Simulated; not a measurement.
Method: DFT PBE, scalar-relativistic, plane waves, PAW. Each cell gets a short relaxation within its symmetry: 420 eV, a coarse mesh through Γ, smearing of 0.15 eV, at most 16 steps to 0.08 eV/Å and 0.8 GPa. No spin polarisation. Energies are free energies per atom, good to some tens of meV/atom, end volumes are rough, and groups of ends are read at 0.1 Å.

These relaxed cells of Sc2NF3 both derive from the fluorite structure, more or less distorted, and differ in how N and F are arranged on its sites.

Cell 1.

Space group P-4m2 (No. 115). a = 3.654 Å, b = 3.654 Å, c = 5.230 Å, α = 90.00°, β = 90.00°, γ = 90.00°
```csv
atom,site,symmetry,x,y,z
Sc,2g,2mm.,0.0000,0.5000,0.2864
N,1d,-4m2,0.0000,0.0000,0.5000
F,1b,-4m2,0.5000,0.5000,0.0000
F,1a,-4m2,0.0000,0.0000,0.0000
F,1c,-4m2,0.5000,0.5000,0.5000
```

Cell 2.

Space group Pn-3m:1 (No. 224). a = 5.170 Å, b = 5.170 Å, c = 5.170 Å, α = 90.00°, β = 90.00°, γ = 90.00°
```
atom  site  symmetry       x       y       z
  Sc    4b      .-3m  0.7500  0.7500  0.2500
   N    2a      -43m  0.0000  0.0000  0.0000
   F    6d     -42.m  0.0000  0.5000  0.5000
```

Question: Which ordering is lower in energy, and by how much?

Answer: Cell 1 (P-4m2) is lower; cell 2 (Pn-3m) lies about 0.16 eV/atom higher. Cell 1, 11.6 Å³/atom: Sc has 2 F at 2.14 Å, 2 N at 2.14 Å and 4 F at 2.36 Å; around N lie 4 Sc at 2.14 Å and 6 F at 2.58–2.62 Å; F on its first site is surrounded by 4 Sc at 2.36 Å and 6 F at 2.58–2.62 Å; F on its second site has 4 Sc at 2.36 Å, 4 F at 2.58 Å and 2 N at 2.62 Å; 1 more site not described. Cell 2, 11.5 Å³/atom: around Sc lie 2 N at 2.24 Å and 6 F at 2.24 Å; N has 4 Sc at 2.24 Å and 6 F at 2.58 Å; F has 4 Sc at 2.24 Å, 2 N at 2.58 Å and 4 F at 2.58 Å. Another cell of the search lies lower still, by about 0.10 eV/atom.

Cells relaxed within their symmetry can be saddle points. Other orderings may lie lower.

Cost: of two of the runs behind this (PBE cell relaxation; inputs of 6 to 12 atoms), the shorter took 6.5 s of wall time and the longer 12 s, on one thread of Arm Neoverse V2. Launch command: `dft run input.yaml --threads 1 --pin off --max-ram 2560MiB --backend cpu --events-out ev --progress --plain --runs-dir out`. The hosts were shared, so the times are rough. The program was a development build.
